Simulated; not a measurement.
Recipe of this trial structure of AlAs: 4-connected net, two elements spread over the vertices (P1, No. 1). Its size is a rough estimate.

```
CELL_PARAMETERS angstrom
4.02535 0.00000 0.00000
-0.52707 4.31384 0.00000
-0.01814 -1.78106 4.80906
ATOMIC_POSITIONS crystal
Al 0.68798 0.78376 0.75540
Al 0.83631 0.89046 0.35415
As 0.94644 0.30740 0.78864
As 0.31492 0.72662 0.04587
```

Level of theory: DFT PBE, scalar-relativistic, plane waves, PAW. Cutoff 420 eV, Gaussian smearing, Γ-centred meshes. Cell and atoms relax first on a coarse mesh and then on a finer one. In between, the cell is made exact in the group found at 0.06 Å. In metals the finer mesh still leaves noise of several meV/atom or more. The steps can't lower the symmetry of their start. No spin polarisation.

A guess keeps its type if space group and coordination stay and the shape of the cell changes little (axis ratios within about 15 %, angles within 6°); the volume may change.

Problem. Will the relaxed cell still be of the starting type?

Solution. It doesn't keep its type. The symmetry goes from P1 (No. 1) to Cmcm (No. 63). The volume per atom shrinks by 2.4 %, from 20.9 to 20.4 Å³. The shortest distance goes from 2.17 Å (Al–As) to 2.52 Å (Al–As). Counting neighbours within 15 % of an atom's shortest distance, the start has Al 4, As 2/4 and the end Al 5, As 5. In detail, at the end around Al lie 5 As at 2.52–2.67 Å and 2 Al at 3.12 Å; As is surrounded by 5 Al at 2.52–2.67 Å.

```cif
data_structure
_symmetry_space_group_name_H-M 'Cmcm'
_symmetry_Int_Tables_number 63
_cell_length_a 4.9776
_cell_length_b 6.3916
_cell_length_c 5.1245
_cell_angle_alpha 90.000
_cell_angle_beta 90.000
_cell_angle_gamma 90.000
_cell_volume 163.04
loop_
_atom_site_label
_atom_site_type_symbol
_atom_site_symmetry_multiplicity
_atom_site_Wyckoff_symbol
_atom_site_fract_x
_atom_site_fract_y
_atom_site_fract_z
_atom_site_occupancy
Al1 Al 4 c 0.50000 0.63888 0.25000 1
As1 As 4 c 0.50000 0.24397 0.25000 1
```

The last run used a 12×12×10 mesh (in the run's order of axes) for its 4-atom cell and Gaussian smearing of 0.10 eV. A structure relaxed within its symmetry needn't be a true minimum.

In counts of neighbours, a slash parts the counts of unlike sites.

Wall time of the runs with 4 atoms in the input, where recorded: PBE single point, 7.1 s; PBE cell relaxation (3 runs), 5 s to 3.6 min each. They ran on one thread of Arm Neoverse V1. Launch command: `dft run input.yaml --threads 1 --pin off --max-ram 2560MiB --backend cpu --events-out ev --progress --plain --runs-dir out`. Each time covers all that its run computed. The hosts were shared, so the times are rough. The program was a development build.
